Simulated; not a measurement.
The calculation used DFT PBE, scalar-relativistic, plane waves, PAW. Settings: cutoff 420 eV, Γ-centred meshes spaced at most about 0.3 Å⁻¹ (2π included), Gaussian smearing. No spin polarisation.

These are static total energies at zero pressure.

Two forms of Zn3Se2S were relaxed alike.

A.

```
CELL_PARAMETERS angstrom
3.98599 0.00000 0.00000
-1.99299 3.45197 0.00000
0.00000 0.00000 9.76559
ATOMIC_POSITIONS crystal
Zn 0.00000 0.00000 0.99049
Zn 0.66667 0.33333 0.33309
Zn 0.33333 0.66667 0.67604
Se 0.66667 0.33333 0.07966
Se 0.33333 0.66667 0.42170
S 0.00000 0.00000 0.74902
```

B.

```
CELL_PARAMETERS angstrom
3.98002 0.00000 0.00000
-1.99001 3.44679 0.00000
0.00000 0.00000 19.60886
ATOMIC_POSITIONS crystal
Zn 0.33333 0.66667 0.99705
Zn 0.33333 0.66667 0.34000
Zn 0.33333 0.66667 0.66851
Zn 0.66667 0.33333 0.16851
Zn 0.66667 0.33333 0.49705
Zn 0.66667 0.33333 0.84000
Se 0.33333 0.66667 0.12402
Se 0.33333 0.66667 0.79503
Se 0.66667 0.33333 0.29503
Se 0.66667 0.33333 0.62401
S 0.33333 0.66667 0.46039
S 0.66667 0.33333 0.96039
```

Question: Which is lower in energy, and by how much?

Answer: A is lower, by 4 meV/atom. A has Se and S ordered on zinc blende sites, space group P3m1 (No. 156), 22.4 Å³/atom and a gap of 1.26 eV on its mesh; B has Se and S ordered on wurtzite sites, space group P6_3mc (No. 186), 22.4 Å³/atom and a gap of 1.30 eV. In A, around Zn on its first site lie 1 S at 2.36 Å and 3 Se at 2.46 Å; around Se on its first site lie 4 Zn at 2.46–2.47 Å; around S lie 4 Zn at 2.36–2.41 Å; 3 more sites not described. In B, Zn on its first site has 3 S at 2.41 Å and 1 Se at 2.49 Å; around Se on its first site lie 4 Zn at 2.46–2.49 Å; around S lie 4 Zn at 2.36–2.41 Å; 3 more sites not described. Both come from invented guesses.

Kohn–Sham gaps at this level usually fall short of measured ones. Cells relaxed within their symmetry can be saddle points.
